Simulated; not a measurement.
Mg₃ZnS₄ in the borrowed Na3PSe4 type (No. 217): a relaxation of cell and atoms (r2SCAN+rVV10). The starting cell comes from a relaxation with PBEsol.

```yaml
crystal:
  lattice:
    - [-3.2397097408, 3.2397097408, 3.2397097408]
    - [3.2397097408, -3.2397097408, 3.2397097408]
    - [3.2397097408, 3.2397097408, -3.2397097408]
  atoms:
    - { symbol: Mg, position: [0.0, 0.5, 0.5] }
    - { symbol: Mg, position: [0.5, 0.0, 0.5] }
    - { symbol: Mg, position: [0.5, 0.5, 0.0] }
    - { symbol: Zn, position: [0.0, 0.0, 0.0] }
    - { symbol: S, position: [0.4071357625, 0.0, 0.0] }
    - { symbol: S, position: [0.0, 0.4071357625, 0.0] }
    - { symbol: S, position: [0.0, 0.0, 0.4071357625] }
    - { symbol: S, position: [0.5928642375, 0.5928642375, 0.5928642375] }
kpoints:
  mp_grid: { grid: [6, 6, 6] }
hamiltonian:
  xc: r2scan
  dispersion: rvv10
scf:
  occupations: { method: fermi_dirac, width: 0.03 }
relax:
  f_tol: 0.01
  cell: {}
  max_steps: 120
```

The trajectory has 4 recorded frames, each with positions in Å and forces in eV/Å. Some frames, the last among them, repeat a geometry solved again on a basis re-selected at its cell; pressure is positive in compression.

Step 1: energy 0.0 meV/atom from step 1, largest force component 0.035 eV/Å, pressure +0.85 GPa
```xyz
8
Lattice="-3.2397 3.2397 3.2397 3.2397 -3.2397 3.2397 3.2397 3.2397 -3.2397" Properties=species:S:1:pos:R:3:forces:R:3 pbc="T T T"
Mg    3.2397    0.0000    0.0000    0.0000    0.0000    0.0000
Mg    0.0000    3.2397    0.0000    0.0000    0.0000    0.0000
Mg    0.0000    0.0000    3.2397    0.0000    0.0000    0.0000
Zn    0.0000    0.0000    0.0000    0.0000    0.0000    0.0000
S    -1.3190    1.3190    1.3190    0.0346   -0.0346   -0.0346
S     1.3190   -1.3190    1.3190   -0.0346    0.0346   -0.0346
S     1.3190    1.3190   -1.3190   -0.0346   -0.0346    0.0346
S     1.9207    1.9207    1.9207    0.0346    0.0346    0.0346
```

**Question.** Estimate where the relaxation ends.

**Answer.**
Step 2: energy -0.1 meV/atom from step 1, largest force component 0.046 eV/Å, pressure -0.61 GPa
```xyz
8
Lattice="-3.2652 3.2652 3.2652 3.2652 -3.2652 3.2652 3.2652 3.2652 -3.2652" Properties=species:S:1:pos:R:3:forces:R:3 pbc="T T T"
Mg    3.2652    0.0000    0.0000    0.0000    0.0000    0.0000
Mg    0.0000    3.2652    0.0000    0.0000    0.0000    0.0000
Mg    0.0000    0.0000    3.2652    0.0000    0.0000    0.0000
Zn    0.0000    0.0000    0.0000    0.0000    0.0000    0.0000
S    -1.3171    1.3171    1.3171   -0.0457    0.0457    0.0457
S     1.3171   -1.3171    1.3171    0.0457   -0.0457    0.0457
S     1.3171    1.3171   -1.3171    0.0457    0.0457   -0.0457
S     1.9480    1.9480    1.9480   -0.0457   -0.0457   -0.0457
```

Step 3: energy -0.7 meV/atom from step 1, largest force component 0.005 eV/Å, pressure +0.02 GPa
```xyz
8
Lattice="-3.2536 3.2536 3.2536 3.2536 -3.2536 3.2536 3.2536 3.2536 -3.2536" Properties=species:S:1:pos:R:3:forces:R:3 pbc="T T T"
Mg    3.2536    0.0000    0.0000    0.0000    0.0000    0.0000
Mg    0.0000    3.2536    0.0000    0.0000    0.0000    0.0000
Mg    0.0000    0.0000    3.2536    0.0000    0.0000    0.0000
Zn    0.0000    0.0000    0.0000    0.0000    0.0000    0.0000
S    -1.3183    1.3183    1.3183   -0.0054    0.0054    0.0054
S     1.3183   -1.3183    1.3183    0.0054   -0.0054    0.0054
S     1.3183    1.3183   -1.3183    0.0054    0.0054   -0.0054
S     1.9352    1.9352    1.9352   -0.0054   -0.0054   -0.0054
```

Step 4: energy -0.7 meV/atom from step 1, largest force component 0.005 eV/Å, pressure +0.02 GPa
```xyz
8
Lattice="-3.2536 3.2536 3.2536 3.2536 -3.2536 3.2536 3.2536 3.2536 -3.2536" Properties=species:S:1:pos:R:3:forces:R:3 pbc="T T T"
Mg    3.2536    0.0000    0.0000    0.0000    0.0000    0.0000
Mg    0.0000    3.2536    0.0000    0.0000    0.0000    0.0000
Mg    0.0000    0.0000    3.2536    0.0000    0.0000    0.0000
Zn    0.0000    0.0000    0.0000    0.0000    0.0000    0.0000
S    -1.3183    1.3183    1.3183   -0.0053    0.0053    0.0053
S     1.3183   -1.3183    1.3183    0.0053   -0.0053    0.0053
S     1.3183    1.3183   -1.3183    0.0053    0.0053   -0.0053
S     1.9352    1.9352    1.9352   -0.0053   -0.0053   -0.0053
```

In 3 steps the volume changed by +1.3 %; between the first SCF and the last, each on a basis chosen for its cell, the energy fell by 0.7 meV an atom. At the end: the symmetry is I-43m (No. 217, cubic); conventional cell a = 6.507 Å, 17.22 Å³ an atom. Around Mg lie 8 S at 2.69–3.04 Å; around Zn lie 4 S at 2.28 Å; around S lie 1 Zn at 2.28 Å and 6 Mg at 2.69–3.04 Å.

Command: `dft run input.yaml --threads 4 --pin off --max-ram 4608MiB --backend cpu --events-out ev --progress --plain --runs-dir out`.

**Question.** It ran on 4 threads of Arm Neoverse V2, on a shared host. About how long did it take, and what peak of host memory did it reach?

**Answer.** About 22 s, with a peak of 0.89 GiB.

Computed, not measured; no magnetism was allowed, and whether the structure is a known phase isn't checked.
